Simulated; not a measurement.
The calculation used DFT PBE, scalar-relativistic, plane waves, PAW. Settings: cutoff 420 eV, Γ-centred meshes spaced at most about 0.3 Å⁻¹ (2π included), Gaussian smearing. No spin polarisation.

The zero of energy is the elements' standard structures at the same level; no fitted shifts are applied.

These are static total energies at zero pressure. Spin–orbit coupling, which can matter for Te, is left out. Kohn–Sham gaps at this level usually fall short of measured ones. The missing spin–orbit coupling can work the other way here. The reference form of Te is held partly by dispersion forces, which this level lacks.

The competitors are the elements and 14 reference phases of this chemical system (from databases or known types, among them CdTe, Mg15Cd, Mg2Cd, Mg3Cd, Mg5Cd, Mg5Te, Mg7Cd, MgCd), relaxed at the same level; other known phases may be missing.

**Question.** Propose a crystal containing Mg, Cd and Te that lies within 0.1 eV/atom of the hull of database phases or under it, with a gap near 1.0 eV.

**Answer.** MgCd3Te4, space group I-42m (No. 121), at -0.567 eV/atom against the elements, with a gap of 1.02 eV on its mesh. Mg has 4 Te at 2.82 Å; Cd on a site of symmetry -4 is surrounded by 4 Te at 2.86 Å; Cd on a site of symmetry -42m is surrounded by 4 Te at 2.87 Å; around Te lie 1 Mg at 2.82 Å and 3 Cd at 2.86–2.87 Å.

```cif
data_structure
_symmetry_space_group_name_H-M 'I-42m'
_symmetry_Int_Tables_number 121
_cell_length_a 6.5906
_cell_length_b 6.5906
_cell_length_c 13.1809
_cell_angle_alpha 90.000
_cell_angle_beta 90.000
_cell_angle_gamma 90.000
_cell_volume 572.54
loop_
_atom_site_label
_atom_site_type_symbol
_atom_site_symmetry_multiplicity
_atom_site_Wyckoff_symbol
_atom_site_fract_x
_atom_site_fract_y
_atom_site_fract_z
_atom_site_occupancy
Mg1 Mg 2 a 0.00000 0.00000 0.00000 1
Cd1 Cd 4 d 0.00000 0.50000 0.25000 1
Cd2 Cd 2 b 0.50000 0.50000 0.00000 1
Te1 Te 8 i 0.24702 0.75298 0.12362 1
```

The lowest competing mixture:

```json
{"phase": "CdTe", "space group": "F-43m (No. 216)", "source": "COD", "share of atoms": "0.7500", "ΔE_f (eV/atom)": "-0.464"}
{"phase": "MgTe", "space group": "P6_3mc (No. 186)", "source": "Materials Project", "share of atoms": "0.2500", "ΔE_f (eV/atom)": "-0.883"}
```

The candidate lies level with it within the noise. The candidate matches no cell in the subsets of the Crystallography Open Database and the Materials Project at hand. Other answers may fit too; this one was computed.
